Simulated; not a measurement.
Theory: DFT PBE, scalar-relativistic, plane waves, PAW. Settings: cutoff 420 eV, Γ-centred meshes spaced at most about 0.3 Å⁻¹, and about 0.25 Å⁻¹ or finer for metals (2π included), Gaussian smearing. No spin polarisation.

The zero of energy is the elements' standard structures at the same level; no fitted shifts are applied.

All energies are static (0 K, no zero-point motion). Only the structures computed here compete, so a lower one can exist. No dispersion correction is applied, so the spacing and binding between layers, chains or molecules are poorly described. Kohn–Sham gaps at this level usually fall short of measured ones. The reference form of As is held partly by dispersion forces, which this level lacks.

A search for GaAs3 gave 9 distinct relaxed structures. Coordination counts As atoms around Ga (those within 1.25 times the shortest such distance or 1.15 times the sum of covalent radii). Cells relaxed within their symmetry can be saddle points.

Question: Which structure of GaAs3 came out lowest?

Answer: The one with space group P3m1 (No. 156), reached from: a cell proposed by chemical analogy. It has a = 3.968 Å, c = 13.455 Å, 22.9 Å³/atom, a gap of 0.13 eV on the mesh. Ga on its first site has 4 As at 2.47–2.53 Å; Ga on its second site has 4 As at 2.44–2.54 Å; around As on its first site lie 4 Ga at 2.44–2.53 Å; around As on its second site lie 1 Ga at 2.54 Å and 3 As at 2.58 Å; 4 more sites not described. Its energy over the elements is −0.083 eV/atom. It lies below the elements, which doesn't yet make it stable against other compounds or structures. An observed structure of this formula, if there is one, may be missing.

```cif
data_structure
_symmetry_space_group_name_H-M 'P 1'
_symmetry_Int_Tables_number 1
_cell_length_a 3.9683
_cell_length_b 3.9683
_cell_length_c 13.4545
_cell_angle_alpha 90.000
_cell_angle_beta 90.000
_cell_angle_gamma 120.000
_cell_volume 183.49
loop_
_atom_site_label
_atom_site_type_symbol
_atom_site_fract_x
_atom_site_fract_y
_atom_site_fract_z
_atom_site_occupancy
Ga1 Ga 0.33333 0.66667 0.08436 1
Ga2 Ga 0.66667 0.33333 0.33438 1
As1 As 0.33333 0.66667 0.27248 1
As2 As 0.66667 0.33333 0.52297 1
As3 As 0.00000 0.00000 0.01553 1
As4 As 0.00000 0.00000 0.61083 1
As5 As 0.33333 0.66667 0.76240 1
As6 As 0.66667 0.33333 0.85505 1
```

Question: How much higher is the P4/mmm structure with 20.2 Å³/atom and coordination Ga 4 (reached from: random cell)?

Answer: 165 meV/atom. It has no gap on its mesh.

Question: How much higher is the P3m1 structure with 23.1 Å³/atom and coordination Ga 4 (reached from: a cell proposed by chemical analogy)?

Answer: 26 meV/atom. Its gap on the mesh is 0.13 eV. It holds As–As nets (shortest 2.58 Å).

Some structure types and database cells were kept out of the candidates from the start, so a known form may be missing.
